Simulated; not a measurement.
The calculation used DFT PBE, scalar-relativistic, plane waves, PAW. All cells share a 420 eV cutoff and Γ-centred k meshes spaced about 0.3 Å⁻¹ or finer (0.25 for metals, 2π included). No spin polarisation.

These are static total energies at zero pressure.

Two relaxed structures of BaHfRe3B:

1.

```
Ba Hf Re B
1.0
     4.24917    0.00000    0.00000
     0.00000    4.24917    0.00000
     0.00000    0.00000    6.44900
Ba Hf Re B
1 1 3 1
Direct
  0.00000 0.00000 0.53885
  0.50000 0.50000 0.27196
  0.00000 0.50000 0.98519
  0.50000 0.00000 0.98519
  0.50000 0.50000 0.76209
  0.00000 0.00000 0.06714
```

2.

```
Ba Hf Re B
1.0
     5.97650    0.00000    0.00000
     0.00000    3.07770    0.00000
    -2.78303    0.00000    6.35859
Ba Hf Re B
1 1 3 1
Direct
  0.50000 0.00000 0.50000
  0.00000 0.50000 0.00000
  0.15204 0.00000 0.73418
  0.84796 0.00000 0.26582
  0.50000 0.50000 0.00000
  0.00000 0.50000 0.50000
```

Problem. Which form is favoured at zero pressure, and by what margin per atom?

Solution. They are level within the accuracy (under 1 meV/atom apart). Cell 1 has space group P4mm (No. 99), 19.4 Å³/atom and no gap on its mesh; cell 2 has space group P2/m (No. 10), 19.5 Å³/atom and no gap. Counting Ba, Hf or Re atoms around B (for each partner element, those within 1.25 times its shortest distance or 1.15 times the sum of covalent radii, where it is the nearest in units of that sum or under 1.3; a plus sign parts groups by distance over the sum of covalent radii), cell 1 has B 10 and cell 2 has B 4+4. Even the lower one lies +0.30 eV/atom against the reference forms of the elements (uncorrected), so neither is stable at this level. Both come from trial cells of a structure search.

For metals, differences of a few meV/atom aren't resolved. Spin–orbit coupling, which can matter for Hf and Re, is left out. Trial moments fell under 0.15 μB along the way in P4mm and P2/m; another start might hold them. With atoms moved at random, cell 1 came back. Cell 2 had no clear such test and can be a saddle point.

Wall time of the runs, where recorded: PBE single point (2 runs, 6 atoms), 20 to 29 s each on one thread; PBE cell relaxation (2 runs, 6 atoms), 93 s to 1.8 min each on one thread; PBE phonon run, 9 min on 3 threads. They ran on Intel Xeon 6975P-C (Granite Rapids). Launch command of the longest: `dft run input.yaml --threads 3 --pin off --max-ram 7680MiB --backend cpu --events-out ev --progress --plain --runs-dir out`. Each time covers all that its run computed. The hosts were shared, and the program was a development build.
